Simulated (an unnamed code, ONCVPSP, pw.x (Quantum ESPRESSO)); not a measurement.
From atom to crystal: ONCV potential for titanium (Ti)

ONCVPSP 4.0.1.1 (patched build) input, shortened (lines: element, Z, core and valence counts, functional; n l f; lmax; l rc ep ncon nbas qcut; lloc lpopt rc5 dvloc0; l nproj debl; icmod fcfact rcfact), PBE, scalar-relativistic:

```
  Ti 22.00    3    4        4      upf
    1    0    2.00
    2    0    2.00
    2    1    6.00
    3    0    2.00
    3    1    6.00
    3    2    2.00
    4    0    2.00
    2
    0    1.40    0.00    5    8   10.80
    1    1.30    0.00    4    9    9.40
    2    1.45    0.00    4    8    8.80
    4    5    1.20    0.00
    0    2    2.60
    1    2    1.60
    2    1    0.60
    3    4.75    1.65
```

Crystal test: bcc Ti in pw.x 7.5, no spin, 14³ k-points, Fermi–Dirac smearing 0.01 Ry, cutoffs 110/440 Ry. The reference is all-electron LAPW (unnamed code) with the same functional, mesh and smearing; V0 and B0 come from Birch–Murnaghan fits to the pressures at five volumes. Errors are pseudo minus all-electron; Δ is the rms difference of the E(V) curves that follow from these fits, minima aligned, over ±6 % about the mean V0. Mesh and smearing are coarse, so the numbers serve the comparison and aren't converged zero-temperature values; the lattice is a test structure that the element need not adopt.

```
V (Å³/atom)  P all-electron (GPa)  P pseudo (GPa)
     16.476                  6.10            6.43
     16.909                  3.01            3.30
     17.343                  0.23            0.50
     17.777                 -2.25           -2.00
     18.210                 -4.47           -4.25
```

All-electron: a0 = 3.264 Å (V0 = 17.38 Å³/atom), B0 = 104.1 GPa.

Pseudopotential: mean pressure error (GPa): +0.27; a0 (Å): 3.266; a0 error (%): +0.09; B0 error (%): +0.1; Δ (meV/atom): 1.0.

**Question.** At the middle volume, how do free energy and pressure move when the wave cutoff is lowered (ecutrho kept at four times it)?

**Answer.**

```csv
cutoff (Ry),shift of F (meV/atom),shift of P (GPa)
50,+2643.4,-92.41
66,+321.5,-18.87
88,+12.1,-0.88
```

The run at the middle volume (104 k-points, 8 iterations) took about 69 s on one core of a shared host (Neoverse-N1, 64 threads, 124 GiB, load 54).
